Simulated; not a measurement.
**Structure optimisation: bismuth, beta-Sn type**

Level of theory: DFT, r2SCAN, plane waves (500 eV) with PAW, scalar-relativistic. The PAW files were generated under PBE, with cores re-solved for the functional.

k-point mesh 11×11×7, Fermi-Dirac smearing 0.1 eV, no spin polarisation. Cell and atoms relax.

Starting structure:

```yaml
crystal:
  lattice:
    - [-3.12864, 3.12864, 1.70824]
    - [3.12864, -3.12864, 1.70824]
    - [3.12864, 3.12864, -1.70824]
  atoms:
    - { symbol: Bi, position: [0.00000, 0.00000, 0.00000] }
    - { symbol: Bi, position: [0.75000, 0.25000, 0.50000] }
```

The pressure at the start is 0.1 GPa. By how much does the volume change?

From 33.44 to 33.45 Å³ per atom, 0.0 %. The final cell has a = 3.358 Å, b = 8.961 Å, c = 4.705 Å, β = 109.10°.

The cell has left the beta-Sn structure type; it ends in C2/c.

How much energy does the relaxation gain?

3.4 meV per atom.

Path of the relaxation (the plane waves are chosen anew near the end, which can shift the energy a little):

```tsv
step	E − E(final) (meV/atom)	V (Å³/atom)	P (GPa)	max force (eV/Å)
0	3.42	33.442	0.11	0.003
1	0.83	33.566	-0.14	0.002
2	0.46	33.287	0.29	0.002
3	0.11	33.502	-0.06	0.000
4	0.03	33.449	0.02	0.000
5	0.00	33.449	0.02	0.000
```

The k-point mesh keeps fewer symmetry operations than the starting structure has, so the cell can leave it.

The r2SCAN relaxation behind this (2 atoms in its input) took 6.1 min on one thread of Intel Xeon Platinum 8259CL (Skylake/Cascade Lake). Command: `dft run input.yaml --threads 1 --pin off --max-ram 3584MiB --backend cpu --events-out ev --progress --plain --runs-dir out`. The host was shared with other jobs. The program was a development build.
